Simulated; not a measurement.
The elements of this relaxed trial crystal are hidden behind letters.

```
lattice vectors (Å)
   2.7293    0.0000    0.0000
   0.0000    2.7293    0.0000
   0.0000    0.0000   11.5794
fractional positions
X 0.0000 0.0000 0.5000
Z 0.0000 0.0000 0.8334
Z 0.5000 0.5000 0.0000
Z 0.0000 0.0000 0.1666
Z 0.5000 0.5000 0.3363
Z 0.5000 0.5000 0.6637
```

These are results of an electronic-structure code, DFT PBE, scalar-relativistic, plane waves, PAW, not measurements. Settings of the last relaxation (6-atom cell): 420 eV, 14×14×4 k points, Gaussian smearing of 0.10 eV, no spin polarisation.

* Space group: P4/mmm (No. 123)
* Conventional cell: a = 2.729 Å, c = 11.579 Å
* Volume per atom: 14.38 Å³
* Density: 20.45 g/cm³
* Formation energy: −0.01 eV/atom
* Gap on the 14×14×4 mesh of the 6-atom cell: 0 eV (a metal)

Energies are uncorrected and count from the elements' standard states at the same level.

Task: X is a d-block element of period 5 and Z is a d-block element of period 6. Which elements are they?

Result: X = Ru, Z = Ir, so the formula is Ir5Ru. Density times volume gives a mean mass of 20.45 × 14.38/1.6605 = 177.1 u per atom, and this set has 177.0 u. Among the elements that the hints allow, noble gases aside, only these give it. Ru is surrounded by 8 Ir at 2.71 Å and 4 Ru at 2.73 Å; Ir on a site of symmetry 4mm is surrounded by 12 Ir at 2.73–2.75 Å; Ir on a site of symmetry 4/mmm is surrounded by 12 Ir at 2.73 Å; 1 more site not described.

Spin–orbit coupling, which can matter for Ir, is left out. A structure relaxed within its symmetry needn't be a true minimum.

Wall-clock times with 6 atoms in the input, where recorded: PBE single point (2 runs), 7.6 to 39 s each; PBE cell relaxation (2 runs), 55 s to 4.5 min each. They ran on one thread of Arm Neoverse N1. Launch command: `dft run input.yaml --threads 1 --pin off --max-ram 2560MiB --backend cpu --events-out ev --progress --plain --runs-dir out`. Each time covers all that its run computed. The hosts were shared with other jobs. The program was a development build.
